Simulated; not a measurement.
AgF in the h-MgO structure, relaxed with r2SCAN: 11 runs in a PAW code, each a construction of maximally localised Wannier functions. It is hexagonal, P6_3/mmc (No. 194); a = 4.117 Å, c = 4.859 Å in the conventional setting, 17.83 Å³ an atom. Ag is surrounded by 5 F at 2.38–2.43 Å; F is surrounded by 5 Ag at 2.38–2.43 Å. All values are calculated for a non-magnetic cell, which may be hypothetical.

```
Ag F
1.0
     4.11719    0.00000    0.00000
    -2.05859    3.56559    0.00000
     0.00000    0.00000    4.85934
Ag F
2 2
Direct
  0.33333 0.66667 0.25000
  0.66667 0.33333 0.75000
  0.66667 0.33333 0.25000
  0.33333 0.66667 0.75000
```

Windows count from the top of the filled bands, or the Fermi level where a functional gives no gap; a dash means that no such window was set (without an outer window there is no disentanglement). Rows marked drawn have settings drawn at random (some not listed).

| functional | SCF mesh | trial orbitals | functions | mesh | window (eV) | frozen (eV) | settings | Ω total (Å²) | Ω invariant (Å²) | largest spread (Å²) | least projectability | interpolation miss of the model's filled bands (eV, to the nearest computed level) |
| --- | --- | --- | --- | --- | --- | --- | --- | --- | --- | --- | --- | --- |
| PBE | 6×6×4 | F s, F p | 8 | 6×6×4 | – | – | chosen | 8.72 | 8.10 | 1.25 | 0.61 | 0.029 |
| PBE | 6×6×4 | F s, F p | 8 | 6×6×2 | – | – | chosen | 8.12 | 7.53 | 1.13 | 0.61 | 0.173 |
| PBE | 6×6×4 | F s, F p | 8 | 6×6×6 | – | – | chosen | 8.88 | 8.26 | 1.28 | 0.61 | 0.007 |
| PBE | 6×6×4 | Ag d, F p | 16 | 6×6×4 | – | – | chosen | 11.64 | 11.43 | 0.76 | 0.86 | 0.021 |
| PBE | 6×6×4 | Ag d | 10 | 6×6×4 | – | – | chosen | 13.71 | 13.29 | 1.56 | 0.61 | 0.034 |
| r2SCAN | 6×6×4 | Ag d, F p | 16 | 6×6×4 | – | – | chosen | 11.23 | 11.06 | 0.72 | 0.88 | 0.012 |
| r2SCAN | 6×6×4 | F p | 6 | 6×6×4 | – | – | chosen | 8.42 | 8.24 | 1.40 | 0.62 | 0.024 |
| HSE06 | 6×6×4 | F s, F p | 8 | 6×6×4 | – | – | chosen | 8.92 | 8.27 | 1.30 | 0.59 | – |

**Question.** Estimate from these rows what the further settings give.
```tsv
functional	SCF mesh	trial orbitals	functions	mesh	window (eV)	frozen (eV)	settings
PBE	6×6×4	Ag d (loose tolerance)	10	6×6×4	–	–	drawn
PBE	6×6×4	F p	6	6×6×4	–	–	chosen
r2SCAN	6×6×4	F s, F p	8	6×6×4	–	–	chosen
```

**Answer.**
```
functional  SCF mesh          trial orbitals  functions   mesh  window (eV)  frozen (eV)  settings  Ω total (Å²)  Ω invariant (Å²)  largest spread (Å²)  least projectability  interpolation miss of the model's filled bands (eV, to the nearest computed level)
       PBE     6×6×4  Ag d (loose tolerance)         10  6×6×4            –            –     drawn         13.71             13.29                 1.56                  0.61                                                                               0.034
       PBE     6×6×4                     F p          6  6×6×4            –            –    chosen          8.76              8.57                 1.47                  0.61                                                                               0.029
    r2SCAN     6×6×4                F s, F p          8  6×6×4            –            –    chosen          8.38              7.77                 1.19                  0.62                                                                               0.024
```

For F s, F p with PBE the spread goes 8.12 Å² (6×6×2), 8.72 Å² (6×6×4), 8.88 Å² (6×6×6).

Spin-orbit coupling is left out.

Timing: 11 timed runs behind this (inputs of 4 atoms) needed 4.7 s to 4.9 min of wall time each (median 6.5 s), on 4 threads of Arm Neoverse N1. Launch command: `dft run input.yaml --threads 4 --pin off --max-ram 3686MiB --backend cpu --events-out ev --progress --plain --runs-dir out`. The hosts were shared, so the times are rough. The program was a development build.
